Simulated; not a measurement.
This log comes from an electronic-structure code, run on ZnSnN2 as one 8-atom ordering (Pmmn) on the rocksalt lattice. Cell and atoms come from a relaxation with r2SCAN.

The cell given to it:
```cif
data_structure
_symmetry_space_group_name_H-M 'P 1'
_symmetry_Int_Tables_number 1
_cell_length_a 3.2102
_cell_length_b 4.2916
_cell_length_c 6.5800
_cell_angle_alpha 90.000
_cell_angle_beta 90.000
_cell_angle_gamma 90.000
_cell_volume 90.65
loop_
_atom_site_label
_atom_site_type_symbol
_atom_site_fract_x
_atom_site_fract_y
_atom_site_fract_z
_atom_site_occupancy
Zn1 Zn 0.00000 0.00000 0.90063 1
N1 N 0.00000 0.50000 0.86585 1
Zn2 Zn 0.50000 0.50000 0.09937 1
N2 N 0.50000 0.00000 0.13415 1
Sn1 Sn 0.00000 0.00000 0.36248 1
N3 N 0.00000 0.50000 0.40314 1
Sn2 Sn 0.50000 0.50000 0.63752 1
N4 N 0.50000 0.00000 0.59686 1
```

Main lines of the log:
```
scf.n_extra_bands = 6 over 36 filled bands (N_el = 72.0): the run solves 42 bands
Functional definition: HSE06
Crystal: 8 atoms, lattice volume = 90.653 Å³
Basis set: ecut = 420 eV, 1757 PW (Γ)
Symmetry: 8 space group operations
Space group: Pmmn (ITA 59)
k-points: 18 of 32
Exchange kernel: α = 0.2500, screened, ω = 0.2079 Å⁻¹, Wigner–Seitz truncation, v(0) = 1013.9600 eV·Å³, q-mesh 4×4×2
preconditioner: auto → none  [insulator: Δε(μ)=1.780 eV  ℏωp=33.1 eV]
hybrid outer 1: dexx = +4.612e-2 eV, tail = 1.95e-4 eV
hybrid outer 2: dexx = +3.371e-6 eV, tail = 8.31e-8 eV, Δε = 3.59e-3 eV, ΔF = 7.50e-3 eV/Å
hybrid outer 3: dexx = +1.862e-9 eV, tail = 1.26e-9 eV, Δε = 1.17e-4 eV, ΔF = 5.26e-5 eV/Å
hybrid SCF converged: 3 outer / 16 inner (+5 warm-up)
Free energy (F): -20227.716149 eV
Fermi energy:    11.854065 eV
--- Per-component energies (eV) ---
  E_band       = 48.909118
  E_kinetic    = 1160.810199
  E_local      = -4721.700566
  E_nonlocal   = 1363.525399
  E_hartree    = 2315.878933
  E_xc         = -1007.814497
  E_vxc        = -476.720726
  E_exx        = -211.314048
  E_paw        = -12536.198986
  E_vpaw       = -1486.134031
  E_ewald      = -6592.612709
  E_core_change = 1.710493
--- Forces (eV/Å), atoms counted from 1 ---
  atom   1  Zn      0.00000      0.00000    -0.00698
  atom   2  N       0.00000      0.00000    -0.18554
  atom   3  Zn      0.00000      0.00000      0.00698
  atom   4  N       0.00000      0.00000      0.18554
  atom   5  Sn      0.00000      0.00000      0.03603
  atom   6  N       0.00000      0.00000      0.14143
  atom   7  Sn      0.00000      0.00000    -0.03603
  atom   8  N       0.00000      0.00000    -0.14143
--- Stress (GPa, compression-positive) ---
       -1.591597       0.000000       0.000000
        0.000000      -2.008920       0.000000
        0.000000       0.000000      -1.250037
  P = ⅓ Tr σ = -1.6169 GPa (-16.169 kbar)
--- Band table (eV; the first three rows and the last of 18) ---
  k-point 0: bands = […, 8.8316, 10.9621, 10.9925, 11.1473, 11.2352, 11.6667, 13.7043, 13.8307, 18.4832, 18.9368, …]
  k-point 1: bands = […, 9.0526, 9.9236, 9.9264, 10.6013, 11.6195, 11.6450, 15.4418, 15.9458, 16.5453, 16.7957, …]
  k-point 2: bands = […, 10.0004, 10.7422, 10.7770, 10.9465, 11.3303, 11.6535, 15.2438, 15.6920, 17.7310, 17.8603, …]
  k-point 17: bands = […, 9.6565, 9.6565, 10.0835, 10.0835, 10.8565, 10.8565, 18.1488, 18.1488, 18.8247, 18.8247, …]
```

The file bands.tsv (bands near the Fermi energy, numbered from 0, rounded):
```tsv
# k_distance	band_31	band_32	band_33	band_34	band_35	band_36	band_37	band_38	band_39
# fermi_ev = 11.854065
# [0, 0, 0] at k_distance = 0.000000
# [0.5, 0, 0] at k_distance = 0.978618
# [0.5, 0.5, 0] at k_distance = 1.710653
# [0, 0.5, 0] at k_distance = 2.689271
# [0, 0, 0.5] at k_distance = 3.563242
# [0.5, 0, 0.5] at k_distance = 4.541860
# [0.5, 0.5, 0.5] at k_distance = 5.273895
# [0, 0.5, 0.5] at k_distance = 6.252513
# [0.145833, 0.466146, -0.5] at k_distance = 7.250376
# levels_relative_to = fermi_ev
0.000	-0.892	-0.862	-0.707	-0.619	-0.187	1.850	1.977	6.629	7.083
0.979	-2.665	-2.463	-2.463	-0.634	-0.634	2.510	2.510	7.037	7.037
1.711	-3.619	-0.330	-0.330	-0.001	-0.001	4.819	4.819	6.443	6.443
2.689	-1.913	-0.248	-0.248	-0.045	-0.045	4.453	4.453	6.308	6.308
3.563	-1.930	-1.928	-1.253	-0.235	-0.209	3.588	4.092	4.691	4.942
4.542	-3.252	-2.487	-2.487	-1.387	-1.387	4.322	4.322	5.064	5.064
5.274	-2.198	-1.771	-1.771	-0.998	-0.998	6.295	6.295	6.971	6.971
6.253	-1.423	-0.687	-0.687	-0.279	-0.279	5.201	5.201	6.797	6.797
7.250	-2.045	-0.724	-0.362	0.116	0.184	5.996	6.160	7.091	7.406
```
In order the rows are Γ, X, S, Y, Z, U, R, T, (0.146, 0.466, -1/2).

**Question.** What input produced it? Give the YAML.

**Answer.**
```yaml
crystal:
  # lattice and atoms as above
kpoints:
  mp_grid: { grid: [4, 4, 2] }
  band_path:
    path:
      - [0.0, 0.0, 0.0]
      - [0.5, 0.0, 0.0]
      - [0.5, 0.5, 0.0]
      - [0.0, 0.5, 0.0]
      - [0.0, 0.0, 0.5]
      - [0.5, 0.0, 0.5]
      - [0.5, 0.5, 0.5]
      - [0.0, 0.5, 0.5]
      - [0.145833, 0.466146, -0.5]
    npoints: 1
hamiltonian:
  xc: hse06
scf:
  occupations: { method: fixed }
  n_extra_bands: 6
output:
  forces: true
  stress: true
  eigenvalues: true
```
The exchange loop and the term E_exx show exact exchange. A single point prints forces and stress when the output block asks for them. This is the file that was run; thresholds and some counts can't be read off the log exactly.

Wall time 46 s on 1 × NVIDIA H100 80GB HBM3 with 2 threads of AMD EPYC 7R13 Processor (Zen 3) (shared host), load about 3.7 per core; peak host memory 2.4 GiB.

Spin-unpolarised throughout. Whether this structure exists isn't addressed.

No spin-orbit coupling is included; it can move band edges with weight on the heavy atoms by tenths of an eV.

The stress of a hybrid is loosely converged in these runs.
